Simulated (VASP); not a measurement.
Li2S (antifluorite): a PBEsol relaxation of cell and atoms in VASP

INCAR

```
NBANDS = 13
LASPH = .TRUE.
SIGMA = 0.02
LREAL = .FALSE.
ISIF = 3
NELM = 120
NSW = 40
LCHARG = .FALSE.
ISMEAR = -1
PREC = Accurate
ENCUT = 600
IBRION = 2
LWAVE = .FALSE.
EDIFFG = -5E-3
GGA = PS
EDIFF = 1E-7
```

KPOINTS

```
KPOINTS created by Atomic Simulation Environment
0
Gamma
8 8 8
0 0 0
```

POSCAR

```
S  Li
 1.0000000000000000
    -0.0000000000000000    2.8528286956102171    2.8528286956102171
     2.8528286956102171   -0.0000000000000000    2.8528286956102171
     2.8528286956102171    2.8528286956102171    0.0000000000000000
 S   Li
   1   2
Cartesian
 -0.0000000000000000  0.0000000000000000  0.0000000000000000
  1.4264143478051083  1.4264143478051083  1.4264143478051083
  4.2792430434153257  4.2792430434153257  4.2792430434153257
```

VASP ran with the recommended PBE PAW datasets (12 valence electrons in the cell).

Command

```
mpirun -np 1 vasp_std
```

From OUTCAR

```
k-points           NKPTS =     29   k-points in BZ     NKDIM =     29   number of bands    NBANDS=     13

   NELECT =      12.0000    total number of electrons

   dimension x,y,z NGX =    32 NGY =   32 NGZ =   32
   dimension x,y,z NGXF=    64 NGYF=   64 NGZF=   64

  energy-cutoff  :      600.00
  volume of cell :       45.17
      direct lattice vectors                 reciprocal lattice vectors
     0.000000000  2.826706381  2.826706381    -0.176884307  0.176884307  0.176884307
     2.826706381  0.000000000  2.826706381     0.176884307 -0.176884307  0.176884307
     2.826706381  2.826706381  0.000000000     0.176884307  0.176884307 -0.176884307

 k-points in reciprocal lattice and weights: KPOINTS created by Atomic Simulation Env
   0.00000000  0.00000000  0.00000000       0.002
   0.12500000  0.00000000  0.00000000       0.016
   0.25000000  0.00000000  0.00000000       0.016
   0.37500000  0.00000000  0.00000000       0.016
   0.50000000  0.00000000  0.00000000       0.008
   0.12500000  0.12500000  0.00000000       0.012
   0.25000000  0.12500000  0.00000000       0.047
   0.37500000  0.12500000  0.00000000       0.047
   ...

 E-fermi :   2.1278

 k-point     1 :       0.0000    0.0000    0.0000
  band No.  band energies     occupation
      1     -41.8955      2.00000
      2     -41.8450      2.00000
      3      -9.5223      2.00000
      4       1.5596      2.00000
      5       1.5596      2.00000
      6       1.5596      2.00000
      7       5.7860      0.00000
      8       7.7176      0.00000
      9       7.7176      0.00000
     10       7.7176      0.00000
     11      12.7545      0.00000
     12      12.7545      0.00000
     13      13.9459      0.00000

 k-point     2 :       0.1250    0.0000    0.0000
  band No.  band energies     occupation
      1     -41.8934      2.00000
      2     -41.8469      2.00000
      3      -9.4629      2.00000
      4       0.9318      2.00000
      5       1.4668      2.00000
      6       1.4668      2.00000
      7       6.2262      0.00000
      8       7.9599      0.00000
      9       7.9599      0.00000
     10       8.0920      0.00000
     11      11.7475      0.00000
     12      11.7475      0.00000
     13      14.1044      0.00000

 k-point     3 :       0.2500    0.0000    0.0000
  band No.  band energies     occupation
      1     -41.8877      2.00000
      2     -41.8521      2.00000
      3      -9.3098      2.00000
      4      -0.2061      2.00000
      5       1.2670      2.00000
      6       1.2670      2.00000
      7       6.9034      0.00000
      8       8.2861      0.00000
      9       8.2861      0.00000
     10       8.9641      0.00000
     11      11.3785      0.00000
     12      11.3785      0.00000
     13      14.5869      0.00000

 k-point     4 :       0.3750    0.0000    0.0000
  band No.  band energies     occupation
      1     -41.8792      2.00000
      2     -41.8600      2.00000
      3      -9.1404      2.00000
      4      -1.1069      2.00000
      5       1.0937      2.00000
      6       1.0937      2.00000
      7       7.4472      0.00000
      8       8.1708      0.00000
      9       8.1708      0.00000
     10       9.6713      0.00000
     11      12.4893      0.00000
     12      12.4893      0.00000
     13      15.2184      0.00000

 k-point     5 :       0.5000    0.0000    0.0000
  band No.  band energies     occupation
      1     -41.8695      2.00000
      2     -41.8694      2.00000
      3      -9.0646      2.00000
      4      -1.4434      2.00000
      5       1.0280      2.00000
      6       1.0280      2.00000
      7       7.6775      0.00000
      8       8.0482      0.00000
      9       8.0482      0.00000
     10       9.9085      0.00000
     11      14.4074      0.00000
     12      14.4074      0.00000
     13      14.6766      0.00000

 k-point     6 :       0.1250    0.1250    0.0000
  band No.  band energies     occupation
      1     -41.8929      2.00000
      2     -41.8474      2.00000
      3      -9.4434      2.00000
      4       1.0477      2.00000
      5       1.2738      2.00000
      6       1.2738      2.00000
      7       6.3380      0.00000
      8       7.8471      0.00000
      9       8.2372      0.00000
     10       8.2372      0.00000
     11      10.7673      0.00000
     12      13.0118      0.00000
     13      14.4975      0.00000

 k-point     7 :       0.2500    0.1250    0.0000
  band No.  band energies     occupation
      1     -41.8886      2.00000
      2     -41.8512      2.00000
      3      -9.3220      2.00000
      4       0.1487      2.00000
      5       1.0204      2.00000
      6       1.1653      2.00000
      7       6.7630      0.00000
      8       8.2164      0.00000
      9       8.6866      0.00000
     10       8.7158      0.00000
     11      10.5338      0.00000
     12      12.7211      0.00000
     13      14.9727      0.00000

 k-point     8 :       0.3750    0.1250    0.0000
  band No.  band energies     occupation
      1     -41.8814      2.00000
      2     -41.8577      2.00000
      3      -9.1566      2.00000
      4      -0.7936      2.00000
      5       0.8577      2.00000
      6       0.9603      2.00000
      7       7.1532      0.00000
      8       8.4125      0.00000
      9       8.7649      0.00000
     10       9.2679      0.00000
     11      11.5262      0.00000
     12      13.3915      0.00000
     13      15.3397      0.00000

 k-point     9 :       0.5000    0.1250    0.0000
  band No.  band energies     occupation
      1     -41.8726      2.00000
      2     -41.8662      2.00000
      3      -9.0461      2.00000
      4      -1.3025      2.00000
      5       0.7480      2.00000
      6       0.8552      2.00000
      7       7.4298      0.00000
      8       8.3011      0.00000
      9       8.5537      0.00000
     10      10.1705      0.00000
     11      12.6759      0.00000
     12      14.1588      0.00000
     13      15.1889      0.00000

 k-point    10 :      -0.3750    0.1250    0.0000
  band No.  band energies     occupation
      1     -41.8753      2.00000
      2     -41.8635      2.00000
      3      -9.0710      2.00000
      4      -1.1997      2.00000
      5       0.6472      2.00000
      6       1.0081      2.00000
      7       7.7595      0.00000
      8       8.0042      0.00000
      9       8.5195      0.00000
     10      10.1399      0.00000
     11      11.9137      0.00000
     12      13.9424      0.00000
     13      14.9894      0.00000

 k-point    11 :      -0.2500    0.1250    0.0000
  band No.  band energies     occupation
      1     -41.8839      2.00000
      2     -41.8556      2.00000
      3      -9.2121      2.00000
      4      -0.5361      2.00000
      5       0.7232      2.00000
      6       1.2499      2.00000
      7       7.4237      0.00000
      8       8.1912      0.00000
      9       8.6463      0.00000
     10       9.3121      0.00000
     11      10.3980      0.00000
     12      13.3186      0.00000
     13      15.2721      0.00000

 k-point    12 :      -0.1250    0.1250    0.0000
  band No.  band energies     occupation
      1     -41.8903      2.00000
      2     -41.8498      2.00000
      3      -9.3722      2.00000
      4       0.3648      2.00000
      5       1.0257      2.00000
      6       1.4520      2.00000
      7       6.7340      0.00000
      8       8.2614      0.00000
      9       8.3579      0.00000
     10       8.4576      0.00000
     11      10.5042      0.00000
     12      12.3303      0.00000
     13      14.9643      0.00000

 k-point    13 :       0.2500    0.2500    0.0000
  band No.  band energies     occupation
      1     -41.8864      2.00000
      2     -41.8529      2.00000
      3      -9.2433      2.00000
      4       0.1801      2.00000
      5       0.7038      2.00000
      6       0.7038      2.00000
      7       6.2574      0.00000
      8       8.1702      0.00000
      9       9.5158      0.00000
     10       9.5158      0.00000
     11      10.5555      0.00000
     12      13.7602      0.00000
     13      16.0951      0.00000

 k-point    14 :       0.3750    0.2500    0.0000
  band No.  band energies     occupation
      1     -41.8817      2.00000
      2     -41.8572      2.00000
      3      -9.1113      2.00000
      4      -0.4369      2.00000
      5       0.4952      2.00000
      6       0.5002      2.00000
      7       6.0682      0.00000
      8       8.6132      0.00000
      9       9.7763      0.00000
     10       9.9821      0.00000
     11      11.8225      0.00000
     12      14.3302      0.00000
     13      16.2303      0.00000

 ...

  Total        0.0011062      0.0011062      0.0011062     -0.0000000      0.0000000      0.0000000
  in kB        0.0392331      0.0392331      0.0392331     -0.0000000      0.0000000      0.0000000
  external PRESSURE =       0.0392331 kB  Pullay stress =       0.0000000 kB

 POSITION                                       TOTAL-FORCE (eV/Angst)
 -----------------------------------------------------------------------------------
      0.00000      0.00000      0.00000        -0.000000      0.000000     -0.000000
      1.41335      1.41335      1.41335        -0.000000     -0.000000     -0.000000
      4.24006      4.24006      4.24006         0.000000      0.000000      0.000000
 -----------------------------------------------------------------------------------
    total drift:                                0.000000     -0.000000      0.000000

  FREE ENERGIE OF THE ION-ELECTRON SYSTEM (eV)
  ---------------------------------------------------
  free  energy   TOTEN  =       -12.3769013486 eV

  energy  without entropy=      -12.3769013486  energy(sigma->0) =      -12.37690135
```

CONTCAR

```
S  Li
   1.00000000000000
     0.0000000000000000    2.8267063810782171    2.8267063810782171
     2.8267063810782171    0.0000000000000000    2.8267063810782171
     2.8267063810782171    2.8267063810782171    0.0000000000000000
  S               Li
     1     2
Direct
     0.0000000000000000    0.0000000000000000    0.0000000000000000
     0.2500000000000000    0.2500000000000000    0.2500000000000000
     0.7500000000000000    0.7500000000000000    0.7500000000000000

  0.00000000E+00  0.00000000E+00  0.00000000E+00
  0.00000000E+00  0.00000000E+00  0.00000000E+00
  0.00000000E+00  0.00000000E+00  0.00000000E+00
```

The relaxed cell vector lengths is 3.998, 3.998, 3.998 Å and the relaxed cell volume is 45.17 Å³.

The run was restarted once from its relaxed cell; OSZICAR and OUTCAR are the second run's.

The run (the restart alone) took about 21 s on one core of a shared host (Intel Xeon Platinum 8488C) and held 0.17 GiB at most.
